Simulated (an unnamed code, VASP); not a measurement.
## Two plane-wave programs on ZrSe2

INCAR

```
SYSTEM = ZrSe2
ALGO = Fast ; DIPOL = 0.5 0.5 0.500
EDIFF = 1E-6 ; ENCUT = 520
GGA = PE ; IDIPOL = 3
ISIF = 2 ; ISMEAR = 0
IVDW = 12 ; LASPH = .TRUE.
LCHARG = .FALSE. ; LDIPOL = .TRUE.
LREAL = .FALSE. ; LWAVE = .FALSE.
NBANDS = 19 ; NELM = 60
PREC = Accurate ; SIGMA = 0.02
```

KPOINTS

```
k-points
0
G
  12 12 1
  0 0 0
```

File POSCAR:

```
ZrSe2
1.0
    3.5670000000      0.0000000000      0.0000000000
   -1.7835000000      3.0891126153      0.0000000000
    0.0000000000      0.0000000000     32.0000000000
Zr Se
1 2
Direct
    0.0000000000      0.0000000000      0.5000000000
    0.3333333333      0.6666666667      0.5519687500
    0.6666666667      0.3333333333      0.4480312500
```

Input for the unnamed code:

```yaml
crystal:
  lattice:
    - [3.567, 0.0, 0.0]
    - [-1.7835, 3.0891126153, 0.0]
    - [0.0, 0.0, 32.0]
  atoms:
    - { symbol: Zr, position: [0.0, 0.0, 0.5] }
    - { symbol: Se, position: [0.3333333333, 0.6666666667, 0.55196875] }
    - { symbol: Se, position: [0.6666666667, 0.3333333333, 0.44803125] }
  periodic: [true, true, false]
basis:
  ecutwfc: 420
kpoints:
  mp_grid: { grid: [12, 12, 1] }
hamiltonian:
  xc: pbe
  dispersion: d3bj
scf:
  occupations: { method: gaussian, width: 0.02 }
output:
  forces: true
  stress: true
  eigenvalues: true
```

Alike in both runs: task single point; functional PBE; dispersion D3(BJ); k mesh 12 × 12 × 1; occupations gaussian, width 0.02 eV; no spin polarisation.

|  | VASP | unnamed code |
| --- | --- | --- |
| version | VASP 6.6.1 | unnamed code |
| potentials or method | VASP PAW PBE potentials, release 64 (Zr_sv, Se) | scalar-relativistic, plane waves, PAW |
| plane-wave cutoff (eV) | 520 | 420 |
| valence electrons in the cell | 24 | 44 |

The unnamed code gave:

| Quantity | Value |
| --- | --- |
| gap on the k mesh at the Fermi level (eV) | none |
| rms of the force components (eV/Å) | 0.089 |
| work function, face that differs most (eV) | 5.27 |

What did VASP give for the same quantities?

gap on the k mesh at the Fermi level (eV): none; rms of the force components (eV/Å): 0.099; work function, face that differs most (eV): 5.27.

Atom by atom the forces differ by 0.011 eV/Å (rms over components). A gap of «none» marks a metal or a gap that the smearing closes. The two sets of potentials don't hold the same shells in valence.

Time and hardware:

|  | unnamed code | VASP |
| --- | --- | --- |
| wall time | 9.4 s | not given |
| run on | 1 thread | 1 core |
| processor | Arm Neoverse V2 | AMD EPYC 9R14 (Zen 4) |
| launch command | `dft run input.yaml --threads 1 --pin off --max-ram 3072MiB --backend cpu --events-out ev --progress --plain --runs-dir out` | `mpirun -np 1 vasp_std > vasp.out` |

Each run was timed once on a host shared with other jobs, which can slow it. A time includes anything else that the run computed. The unnamed code was a development build. These times show the scale of the cost.
